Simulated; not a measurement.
BeTeS4: from a guess to a relaxed structure

All numbers below come from an electronic-structure code, DFT PBE, scalar-relativistic, plane waves, PAW. Cutoff 420 eV, Gaussian smearing, Γ-centred meshes. Cell and atoms relax first on a coarse mesh, the cell is then made exact in the group found at 0.06 to 0.08 Å, and last on a converged mesh; the steps can't lower the symmetry of their start. No spin polarisation.

The guess for BeTeS4 was proposed by analogy with related compounds (Cmcm, No. 63). Its size is a guess.

```cif
data_structure
_symmetry_space_group_name_H-M 'P 1'
_symmetry_Int_Tables_number 1
_cell_length_a 6.1366
_cell_length_b 6.1366
_cell_length_c 7.4000
_cell_angle_alpha 90.000
_cell_angle_beta 90.000
_cell_angle_gamma 111.584
_cell_volume 259.13
loop_
_atom_site_label
_atom_site_type_symbol
_atom_site_fract_x
_atom_site_fract_y
_atom_site_fract_z
_atom_site_occupancy
Be1 Be 0.35300 0.64700 0.25000 1
Be2 Be 0.64700 0.35300 0.75000 1
Te1 Te 0.00000 0.00000 0.50000 1
Te2 Te 0.00000 0.00000 0.00000 1
S1 S 0.24500 0.75500 0.45700 1
S2 S 0.24500 0.75500 0.04300 1
S3 S 0.71300 0.78500 0.25000 1
S4 S 0.21500 0.28700 0.25000 1
S5 S 0.75500 0.24500 0.95700 1
S6 S 0.75500 0.24500 0.54300 1
S7 S 0.28700 0.21500 0.75000 1
S8 S 0.78500 0.71300 0.75000 1
```

The zero of energy is the elements' standard structures at the same level; no fitted shifts are applied.

Task: Which structure results?

Result: The symmetry stays Cmcm (No. 63). The volume per atom grows by 1.1 %, from 21.6 to 21.8 Å³. The shortest distance goes from 1.88 Å (Be–S) to 2.12 Å (Be–S). The end is written in a standard setting, so origin, axes and order of atoms can differ from the start's. Conventional cell: a = 5.319 Å, b = 10.754 Å, c = 9.160 Å. Around Be lie 4 S at 2.12–2.16 Å; around Te lie 6 S at 2.70 Å; S on its first site has 1 Be at 2.16 Å, 1 Te at 2.70 Å and 2 S at 2.71 Å; S on its second site has 1 Be at 2.12 Å, 1 S at 2.51 Å and 2 Te at 2.70 Å.

Space group Cmcm (No. 63). a = 5.319 Å, b = 10.754 Å, c = 9.160 Å, α = 90.00°, β = 90.00°, γ = 90.00°
| atom | site | symmetry | x | y | z |
| --- | --- | --- | --- | --- | --- |
| Be | 4c | m2m | 0.5000 | 0.1830 | 0.2500 |
| Te | 4a | 2/m.. | 0.0000 | 0.0000 | 0.5000 |
| S | 8f | m.. | 0.5000 | 0.2504 | 0.4719 |
| S | 8g | ..m | 0.7359 | 0.0237 | 0.2500 |

Task: How does it come out in energy, and is it a metal?

Result:

* Energy over the elements: +0.01 eV/atom
* Gap on the 6×6×4 mesh of the 12-atom cell: 0 eV (a metal)

The formation energy is too near zero to say whether this cell lies below the elements.

The last run used Gaussian smearing of 0.10 eV. The k mesh leaves some 4 meV/atom of noise in the energy of each metallic cell. Spin–orbit coupling, which can matter for Te, is left out. The reference forms of S and Te are held partly by dispersion forces, which this level lacks. A structure relaxed within its symmetry needn't be a true minimum. Another cell of the same search, in P2/c, lies 182 meV/atom lower, so this cell isn't the stable form at this level.

Timing: 4 of the runs behind this (PBE cell relaxation; inputs of 12 atoms) took 70 s to 5.2 min of wall time each, on 1 to 4 threads of AMD EPYC 7R43 (Zen 3). Launch command of the longest: `dft run input.yaml --threads 1 --pin off --max-ram 2560MiB --backend cpu --events-out ev --progress --plain --runs-dir out`. The hosts were shared, and the program was a development build.
